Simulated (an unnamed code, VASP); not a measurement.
One calculation of WSe2, two programs

Contents of INCAR:

```
PREC = Accurate ; ENCUT = 520
EDIFF = 1E-6 ; ISMEAR = -1
SIGMA = 0.02 ; LREAL = F
LASPH = T ; NELM = 80
ALGO = Normal ; ISIF = 2
LWAVE = F ; LCHARG = F
LDIPOL = T ; IDIPOL = 3
DIPOL = 0.5 0.5 0.293 ; GGA = PE
NBANDS = 20
```

Contents of KPOINTS:

```
regular mesh
0
Gamma
  12 12 1
```

POSCAR

```
WSe2
1.0
    3.3278589548      0.0000000000      0.0000000000
   -1.6639294774      2.8820103951      0.0000000000
    0.0000000000      0.0000000000     30.7219297216
W Se
1 2
Direct
    0.0000000000      0.0000000000      0.2929503479
    0.3333333333      0.6666666667      0.3473969715
    0.6666666667      0.3333333333      0.2385037243
```

Input for the unnamed code:

```yaml
crystal:
  lattice:
    - [3.3278589548, 0.0, 0.0]
    - [-1.6639294774, 2.8820103951, 0.0]
    - [0.0, 0.0, 30.7219297216]
  atoms:
    - { symbol: W, position: [0.0, 0.0, 0.2929503479] }
    - { symbol: Se, position: [0.3333333333, 0.6666666667, 0.3473969715] }
    - { symbol: Se, position: [0.6666666667, 0.3333333333, 0.2385037243] }
  periodic: [true, true, false]
kpoints:
  mp_grid: { grid: [12, 12, 1] }
  band_path:
    path:
      - [0, 0, 0]
      - [0.5, 0, 0]
      - [0.3333333333333, 0.3333333333333, 0]
      - [0, 0, 0]
    npoints: 10
hamiltonian:
  xc: pbe
scf:
  occupations: { method: fermi_dirac, width: 0.02 }
  n_extra_bands: 4
output:
  forces: true
  stress: true
  eigenvalues: true
  write_density: true
  write_potential: true
  elf: true
  volumetric_format: npy
```

The cell was built by a generator and needn't be a form met in nature.

Alike in both runs: task single point; functional PBE; k mesh 12 × 12 × 1; occupations fermi-dirac, width 0.02 eV; no spin polarisation.

|  | VASP | unnamed code |
| --- | --- | --- |
| version | VASP 6.6.1 | unnamed code |
| potentials or method | VASP PAW PBE potentials, release 64 (W_sv, Se) | plane waves, PAW |
| plane-wave cutoff (eV) | 520 | 420 |
| valence electrons in the cell | 26 | 46 |

```csv
,VASP,unnamed code,unnamed code less VASP
rms of the force components (eV/Å),0.205,0.187,-0.0182
```

Atom by atom the forces differ by 0.018 eV/Å (rms over components). With one functional, cell and mesh, what is left measures potentials, basis and numerics. The two sets of potentials don't hold the same shells in valence. The unnamed code warned: «xc_potential_rough_in_thin_density».

Spin-orbit coupling is left out, which matters for the levels of W.

Time and hardware:

- unnamed code: 6.3 s of wall time on 2 threads of an AMD EPYC 7R13 (Zen 3), started by `dft run input.yaml --threads 2 --pin off --max-ram 29491MiB --backend cpu --events-out ev --progress --plain --runs-dir out`.

Each run was timed once on a host shared with other jobs, which can slow it. A time includes anything else that the run computed. The unnamed code was a development build. These times show the scale of the cost.
